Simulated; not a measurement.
**Calculated 57Fe Mössbauer parameters for AlAs with Fe replacing Al**

Cell: a supercell of AlAs (zinc blende type, F-43m) built from an entry of the Crystallography Open Database (COD), with the ions relaxed around the defect (PBE).

Space group F-43m (No. 216); a = 16.9824 Å.

| site | Wyckoff | site symmetry | x | y | z |
| --- | --- | --- | --- | --- | --- |
| Fe | 4a | -43m | 0.0000 | 0.0000 | 0.0000 |
| Al2 | 48h | ..m | 0.1656 | 0.9985 | 0.1656 |
| Al5 | 16e | .3m | 0.3330 | 0.8330 | 0.1670 |
| Al9 | 16e | .3m | 0.6665 | 0.6665 | 0.3335 |
| Al15 | 24f | 2.mm | 0.5000 | 0.6672 | 0.5000 |
| As28 | 16e | .3m | 0.0817 | 0.9183 | 0.0817 |
| As29 | 24g | 2.mm | 0.2500 | 0.9171 | 0.2500 |
| As33 | 48h | ..m | 0.5834 | 0.7505 | 0.4166 |
| As41 | 16e | .3m | 0.4166 | 0.5834 | 0.4166 |
| As54 | 4c | -43m | 0.7500 | 0.2500 | 0.7500 |

One atom of each set is listed; the run and its k-mesh use a cell of 54 atoms with edges of 12.01, 12.01, 12.01 Å.

Level of theory: DFT, r2SCAN, plane waves and PAW, scalar-relativistic, collinear spin, 500 eV cutoff, Γ-centred 2×2×2 k-points, Fermi–Dirac smearing 0.01 eV, cell charge -1. Start moments as typed (μB): 4 on each Fe, none on the rest.

Isomer shifts (against α-Fe) follow from the electron density at the nucleus, δ = α(ρ − ρ₀), with α = -0.330 mm s⁻¹ a₀³ and ρ₀ = 14889.24 a₀⁻³ from a line fitted to 9 measured compounds at this level of theory (rms miss 0.08 mm/s). ΔE_Q = ½eQV_zz(1 + η²/3)^½ with Q = 0.160 b for the 14.4 keV state. B_c is the Fermi-contact field along the atom's own moment; orbital and dipolar fields are not included.

Task: Where do the absorption lines lie when the magnetic splitting is averaged out (above the ordering temperature, with the gradients of this state)?

Result: Fe (1 atom a cell): δ = 0.35, |ΔE_Q| = 0.00 mm/s, a single line at 0.35 mm/s.

Task: And the six lines of Fe from the contact field alone, leaving the quadrupole term aside?

Result: With |B_c| = 6.3 T and nuclear moments 0.090604 and -0.15532 μN the lines lie at -0.67, -0.24, 0.19, 0.51, 0.93, 1.36 mm/s, in the ratio 3:2:1:1:2:3 for a powder.

The defect repeats with the cell of 54 atoms, so it feels its images: sites between two images don't show the values beside a lone defect, and zeros or small values of η there can come from the images' arrangement. The relaxation keeps the site symmetry -43m of the start, so the impurity can't leave its site; a distortion that would localise the partly filled state isn't explored. A uniform background compensates the cell's charge. The program didn't check the stability of this electronic state in full, so a lower one may lie near. Semilocal functionals underestimate the core's spin polarisation, so contact fields of ionic iron come out too small in magnitude. On Fe B_c is a small difference of large parts, and can be wrong severalfold and even in sign.

Hardware: 4 threads of Arm Neoverse V1 (aarch64; 8 cores open to the job, memory cap 10.0 GiB, no GPU), a shared host with a load of 0.5 a core. Wall time 5.8 min, CPU time 23 min, peak memory 7.8 GiB.
